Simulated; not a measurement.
Method: DFT PBE, scalar-relativistic, plane waves, PAW. All cells share a 420 eV cutoff and Γ-centred k meshes spaced at most about 0.3 Å⁻¹ (about 0.25 or finer for metals, 2π included). Collinear spin in cells that started with moments and kept them past the coarse steps, no spin elsewhere.

These are static total energies at zero pressure. All come from trial cells, and lower structures may exist.

Task: Order these relaxed structures of MnMoN2 by energy, lowest first, with the energy over the lowest of them.
A. Space group P4/mmm (No. 123), tetragonal, a = 3.025 Å, c = 4.253 Å. Mn has 6 N at 2.13–2.14 Å, 8 Mo at 3.02 Å and 4 Mn at 3.02 Å; around Mo lie 6 N at 2.13–2.14 Å, 8 Mn at 3.02 Å and 4 Mo at 3.02 Å; around N on its first site lie 2 Mn at 2.13 Å and 4 Mo at 2.14 Å; N on its second site has 2 Mo at 2.13 Å and 4 Mn at 2.14 Å.
B. Space group P-3m1 (No. 164), trigonal, a = 2.836 Å, c = 5.315 Å. Mn is surrounded by 6 N at 2.04 Å and 2 Mo at 2.66 Å; Mo has 6 N at 2.18 Å, 2 Mn at 2.66 Å and 6 Mo at 2.84 Å; N has 3 Mn at 2.04 Å and 3 Mo at 2.18 Å.

Result: B (0 meV/atom), A (212 meV/atom). Forms: B P-3m1, moments up to 2.0 μB; A Mn and Mo ordered on rock salt sites, P4/mmm, moments up to 3.0 μB. Counting N atoms around Mn and Mo (those within 1.25 times the shortest such distance or 1.15 times the sum of covalent radii, 1.27 where that leaves under three): B has Mn 6, Mo 6; A has Mn 6, Mo 6.

Another magnetic order may lie lower. Cells relaxed within their symmetry can be saddle points. Some candidate types were left out of the draw beforehand, so a known form may be missing.

Of two of the runs behind this (PBE cell relaxation; inputs of 4 atoms), the shorter took 94 s of wall time and the longer 2.7 min, on one thread of AMD EPYC 9R45 (Zen 5). Launch command: `dft run input.yaml --threads 1 --pin off --max-ram 2560MiB --backend cpu --events-out ev --progress --plain --runs-dir out`. The hosts were shared, and the program was a development build.
